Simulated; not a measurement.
# CsHfZnSe₃, a cell with some sites substituted

```yaml
crystal:
  lattice:
    - [4.14387, 0.05185, -0.01511]
    - [1.97227, -7.87928, -0.16109]
    - [0.04002, -0.21160, -11.03331]
  atoms:
    - { symbol: Cs, position: [0.80542, 0.52346, 0.75139] }
    - { symbol: Cs, position: [0.23971, 0.48992, 0.24712] }
    - { symbol: Hf, position: [0.89258, 0.03269, 0.00443] }
    - { symbol: Hf, position: [0.07859, 0.98098, 0.51044] }
    - { symbol: Zn, position: [0.40835, 0.05623, 0.74783] }
    - { symbol: Zn, position: [0.56100, 0.97260, 0.27390] }
    - { symbol: Se, position: [0.35690, 0.24328, 0.95296] }
    - { symbol: Se, position: [0.74881, 0.76288, 0.44632] }
    - { symbol: Se, position: [0.56165, 0.76010, 0.05568] }
    - { symbol: Se, position: [0.38657, 0.23604, 0.53543] }
    - { symbol: Se, position: [0.07097, 0.92545, 0.76456] }
    - { symbol: Se, position: [0.99360, 0.11527, 0.25626] }
```

Method: PBE, no spin polarisation; PAW, plane waves to 420 eV, 5×3×2 Γ-centred mesh, methfessel-paxton occupations (width 0.1644 eV), atoms fixed.

(1) Is it stable against the elements?

(2) What happens at the Fermi level?

(3) Describe some of the short contacts.

(4) How is the charge shared?

Origin: a cell with some sites substituted, so it need not be a known compound. Caveats: many states at the Fermi level without spin polarisation, so a magnetic state may lie lower; the k mesh is coarse if the cell is a metal; atoms or cell far from equilibrium; wide smearing.

Results:

(1) -0.74 eV an atom against the elements' usual phases (free molecules for gases, crystals otherwise, with no correction for O₂ or N₂), so it is bound against them; other compounds may still compete. Relaxing would lower it.

(2) It is a metal, with about 8 states/eV a cell as the mean within 0.25 eV of the Fermi level, mostly Hf d (69 %).

(3) Zn–Se at 1.95 Å: least valence density 1.04 e/Å³ and ELF 0.53 there. Hf–Se at 2.52 Å: least valence density 0.54 e/Å³ and ELF 0.36 there. Cs–Se at 3.42 Å: least valence density 0.11 e/Å³ and ELF 0.09 there. Both are smooth PAW fields, read partly inside the augmentation spheres.

(4) Bader charges in e: Cs +0.79, Hf +1.72 to +1.78, Zn +0.54 to +0.60, Se -1.10 to -0.93. In the mean Hf gives up most and Se takes most.

Run time: the run behind this (12 atoms in its input) took 1.9 min on 2 threads (processor not recorded). The program was a development build.
